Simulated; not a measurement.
# What strain does to CdTe (wurtzite)

CdTe built on the wurtzite prototype, relaxed with r2SCAN in a PAW code. It is hexagonal, P6_3mc (No. 186); conventional cell a = 4.634 Å, c = 7.596 Å, 35.32 Å³ an atom. Around Cd lie 4 Te at 2.84 Å; around Te lie 4 Cd at 2.84 Å.

The axes x, y and z are those of this cell:
```xyz
4
Lattice="4.6341 0.0000 0.0000 -2.3171 4.0133 0.0000 0.0000 0.0000 7.5963" Properties=species:S:1:pos:R:3 pbc="T T T"
Cd    0.0000    2.6755    0.0020
Cd    2.3171    1.3378    3.8002
Te    0.0000    2.6755    2.8466
Te    2.3171    1.3378    6.6448
```

Unstrained: With PBE the gap is 0.696 eV and direct, at Γ. The r2SCAN gap is direct at Γ: 1.208 eV. The HSE06 gap is direct at Γ: 1.548 eV. Meshes: PBE 6×6×4, r2SCAN 6×6×4, HSE06 6×6×2. Strains are changes of length per length. After each strain the atoms were relaxed again with r2SCAN within the symmetry that the strain leaves, so tilts or polar shifts that break it weren't tested; points keep the names that they have in the unstrained zone. These are computed values for a spin-unpolarised cell that may be hypothetical; none is a measurement.

Changes of the least gap in eV (an overlap counts as a negative gap):
```tsv
strain	volume change (%)	space group	PBE	r2SCAN	HSE06	energy rise, r2SCAN (meV/atom)
uniaxial -5.74 % along x	-5.7	Cmc2_1	-0.055	-0.057	–	22.6
```

Uniaxial -5.74 % along x, other directions held. r2SCAN: the gap goes from 1.208 to 1.151 eV (-0.057 eV). Stress change with r2SCAN, compression positive: xx +3.76, yy +2.18, zz +1.77 GPa.

Spin-orbit coupling is left out, which matters wherever the heavy atoms make up the band edges.

The meshes of the hybrids are coarse, so their gaps aren't converged to the digits shown.

Wall-clock times with 4 atoms in the input: PBE single point (2 runs), 5.1 to 15 s each on 2 to 4 threads; r2SCAN single point (2 runs), 14 to 24 s each on 2 to 4 threads; HSE06 single point, 5.3 min on 2 threads. They ran on Arm Neoverse N1 (where recorded). Launch command of the longest: `dft run input.yaml --threads 2 --pin off --max-ram 2211MiB --backend cpu --events-out ev --progress --plain --runs-dir out`. The times give a sense of scale, and aren't a controlled comparison. Some hosts were shared, and the program was a development build.
